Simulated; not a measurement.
CuO: relaxation of cell and atoms with PBE

Crystal: CuO.

```
CELL_PARAMETERS angstrom
3.42205 0.00000 0.00000
0.00000 3.42205 0.00000
0.00000 0.00000 4.26046
ATOMIC_POSITIONS crystal
Cu 0.00000 0.50000 0.00000
Cu 0.50000 0.00000 0.50000
O 0.00000 0.00000 0.25000
O 0.00000 0.00000 0.75000
```

Measurements of this composition are mostly on another form, of space group No. 15.

```yaml
Program: an electronic-structure code
Task: relaxation of cell and atoms
Functional: PBE
Potentials_or_basis: built-in PAW
Cutoff: "420 eV (not typed: the program's choice for these potentials)"
k_mesh: 8 × 8 × 6
Occupations: fermi-dirac, width 0.05 eV
Spin: no spin polarisation
Target_pressure: 2 GPa
Target_pressure_GPa: 2
```

* Relaxed volume: 11.03 Å³/atom
* Relaxed cell: a = 2.927 Å, b = 2.927 Å, c = 5.151 Å, α = 90.00°, β = 90.00°, γ = 90.00°
* Space group after relaxing (to 0.05 Å): P4_2/mmc (No. 131)
* Energy change on relaxing (the enthalpy is what falls): -371.2 meV/atom
* Ionic steps: 14
* Pressure after relaxing: 2.0 GPa
* Band gap on the k mesh: none (metal or under the smearing width)

The path:
```
step  energy change (eV)  largest force (eV/Å)  volume (Å³)
   1              0.0000                0.0000        49.89
   2             -0.5680                0.0000        49.13
   3             -1.0577                0.0000        45.85
   4             -1.3040                0.0000        45.40
   5             -1.3732                0.0000        43.45
   6             -1.3813                0.0000        44.01
   7             -1.3812                0.0000        44.00
   8             -1.4573                0.0000        44.00
   9             -1.4796                0.0000        44.08
  10             -1.4829                0.0000        44.15
  11             -1.4828                0.0000        44.13
  12             -1.4848                0.0000        44.13
  13             -1.4848                0.0000        44.13
  14             -1.4848                0.0000        44.13
```

Final structure:
```
Cu O
1.0
     2.92682    0.00000    0.00000
     0.00000    2.92682    0.00000
     0.00000    0.00000    5.15104
Cu O
2 2
Direct
  0.00000 0.50000 0.00000
  0.50000 0.00000 0.50000
  0.00000 0.00000 0.25000
  0.00000 0.00000 0.75000
```

Levels at points of the mesh, in eV from the Fermi level:
```
              k point  band 21  band 22  band 23  band 24  band 25  band 26  band 27  band 28  band 29  band 30
   (0.00, 0.00, 0.00)    -2.41    -2.39    -2.30    -1.95     0.66     0.66     1.38     6.06     7.25    13.25
  (0.00, 0.00, -0.50)    -2.32    -2.32    -1.57    -1.57     0.10     0.10     3.45     3.45    11.56    11.56
  (0.00, -0.50, 0.00)    -2.29    -1.91    -1.59    -1.52     0.20     0.45     3.61     5.84     6.43    10.91
 (0.00, -0.50, -0.50)    -2.40    -2.37    -2.04    -1.83    -0.17     0.67     4.24     5.84     8.24     8.70
 (-0.50, -0.50, 0.00)    -2.37    -2.37    -1.61    -1.21    -1.21     1.12     2.08     7.10     9.80     9.80
(-0.50, -0.50, -0.50)    -1.94    -1.94    -1.42    -1.42    -0.51    -0.51     3.94     3.94    10.45    10.45
```

Wall time 27 s on 2 threads of Arm Neoverse V2, on a shared host, peak memory 0.32 GiB.

Caveat: the plane-wave basis is chosen anew once the cell has moved, so the energies of steps on either side of that aren't comparable; the pressure holds a Pulay correction of +0.6 GPa for the finite cutoff; the run has no spin polarisation; semilocal functionals often make such compounds metallic where correlation or magnetic order opens a gap, which also shifts bond lengths. With open d or f shells a metallic result of PBE can be an artefact of self-interaction; +U or a hybrid may open a gap.
